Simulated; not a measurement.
The calculation used an electronic-structure code, DFT PBE, scalar-relativistic, plane waves, PAW. All cells share a 420 eV cutoff and Γ-centred k meshes spaced about 0.3 Å⁻¹ or finer (0.25 for metals, 2π included). These runs have no spin polarisation.

Temperature and zero-point effects are left out.

Compare these two cells of Mg2Ti2O3, each relaxed at this level.

A.

```cif
data_structure
_symmetry_space_group_name_H-M 'P4/mmm'
_symmetry_Int_Tables_number 123
_cell_length_a 4.2556
_cell_length_b 4.2556
_cell_length_c 4.2733
_cell_angle_alpha 90.000
_cell_angle_beta 90.000
_cell_angle_gamma 90.000
_cell_volume 77.39
loop_
_atom_site_label
_atom_site_type_symbol
_atom_site_symmetry_multiplicity
_atom_site_Wyckoff_symbol
_atom_site_fract_x
_atom_site_fract_y
_atom_site_fract_z
_atom_site_occupancy
Mg1 Mg 1 a 0.00000 0.00000 0.00000 1
Mg2 Mg 1 c 0.50000 0.50000 0.00000 1
Ti1 Ti 2 e 0.00000 0.50000 0.50000 1
O1 O 2 f 0.00000 0.50000 0.00000 1
O2 O 1 b 0.00000 0.00000 0.50000 1
```

B.

```cif
data_structure
_symmetry_space_group_name_H-M 'P-3m1'
_symmetry_Int_Tables_number 164
_cell_length_a 2.9528
_cell_length_b 2.9528
_cell_length_c 10.1536
_cell_angle_alpha 90.000
_cell_angle_beta 90.000
_cell_angle_gamma 120.000
_cell_volume 76.67
loop_
_atom_site_label
_atom_site_type_symbol
_atom_site_symmetry_multiplicity
_atom_site_Wyckoff_symbol
_atom_site_fract_x
_atom_site_fract_y
_atom_site_fract_z
_atom_site_occupancy
Mg1 Mg 2 d 0.33333 0.66667 0.12880 1
Ti1 Ti 2 d 0.66667 0.33333 0.39226 1
O1 O 2 c 0.00000 0.00000 0.25606 1
O2 O 1 a 0.00000 0.00000 0.00000 1
```

Question: Which would you expect to be lower, and how large is the difference?

Answer: B is lower, by 153 meV/atom. A has space group P4/mmm (No. 123), 11.1 Å³/atom and no gap on its mesh; B has space group P-3m1 (No. 164), 11.0 Å³/atom and no gap. Counting O atoms around Mg and Ti (those within 1.25 times the shortest such distance or 1.15 times the sum of covalent radii; a slash parts the counts of unlike sites), A has Mg 4/6, Ti 4 and B has Mg 6, Ti 3. In A, Mg on its first site is surrounded by 6 O at 2.13–2.14 Å, 4 Mg at 3.01 Å and 8 Ti at 3.02 Å; Ti is surrounded by 4 O at 2.13–2.14 Å, 4 Ti at 3.01 Å and 8 Mg at 3.02 Å; O on a site of symmetry mmm is surrounded by 4 Mg at 2.13 Å and 2 Ti at 2.14 Å; 2 more sites not described. In B, Mg is surrounded by 6 O at 2.14–2.15 Å, 9 Mg at 2.95–3.12 Å and 3 Ti at 3.17 Å; around Ti lie 3 O at 2.20 Å, 3 Ti at 2.77 Å, 6 Ti at 2.95 Å and 3 Mg at 3.17 Å; O on a site of symmetry 3m is surrounded by 3 Mg at 2.14 Å and 3 Ti at 2.20 Å; 1 more site not described. Both come from trial cells of a structure search, whose lowest cell (R-3m, 10.7 Å³/atom) lies 87 meV/atom below the lower of the two.

Trial moments fell under 0.15 μB along the way in P4/mmm and P-3m1; another start might hold them. With atoms moved at random, B came back. A had no clear such test and can be a saddle point. Some candidate types were left out of the draw beforehand, so a known form may be missing.

Run times: 5 of the runs behind this (PBE cell relaxation; inputs of 7 atoms) took 21 to 74 s of wall time each (median 28 s), on one thread of Intel Xeon 6975P-C (Granite Rapids). Launch command: `dft run input.yaml --threads 1 --pin off --max-ram 2560MiB --backend cpu --events-out ev --progress --plain --runs-dir out`. The hosts were shared with other jobs. The program was a development build.
